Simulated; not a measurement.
This input for AlB2-type ThSi2 was spoiled on purpose:

```yaml
crystal:
  lattice:
    - [4.112021770519, -2.886748273002e-11, 0.0]
    - [-2.056010885234, 3.561115314198, 0.0]
    - [0.0, 0.0, 4.1805596214]
  atoms:
    - { symbol: Xx, position: [0.0, 0.0, 0.0] }
    - { symbol: Si, position: [0.3333333333333, 0.6666666666667, 0.5] }
    - { symbol: Si, position: [0.6666666666667, 0.3333333333333, 0.5] }
basis:
  ecutwfc: 500
  ecutrho_ratio: 4
kpoints:
  mp_grid: { grid: [10, 10, 8] }
hamiltonian:
  xc: r2scan
scf:
  occupations: { method: gaussian, width: 0.05 }
  max_iter: 60
output:
  forces: true
  stress: true
```

Launched as:
```sh
dft run input.yaml --threads 4 --pin off --max-ram 8192MiB --backend cpu --events-out ev --progress --plain --runs-dir out
```

Question: What is wrong with it?

Answer: An unknown element. Against the sound input: crystal.atoms[0].symbol: "Th" → "Xx" (the cap on iterations is only a precaution).

What the program printed:

```
Error: YAML parse error: error: line 7 column 17: `Xx` is not an element symbol (H … Og, case-exact)
```

The input was refused before any iteration. It ran for 0.02 s on 4 threads of Arm Neoverse V1, on a shared host, peak memory 0.02 GiB. The run before the change (r²SCAN, 500 eV, 10×10×8 mesh) gave:

| run | P (GPa) | gap on the mesh (eV) | cell moment (μB) | largest force component (eV/Å) |
| --- | --- | --- | --- | --- |
| sound | 0.0 | metal | – | 0.000 |

The start was a prototype's sites filled with these elements; the Crystallography Open Database holds the compound in this structure.
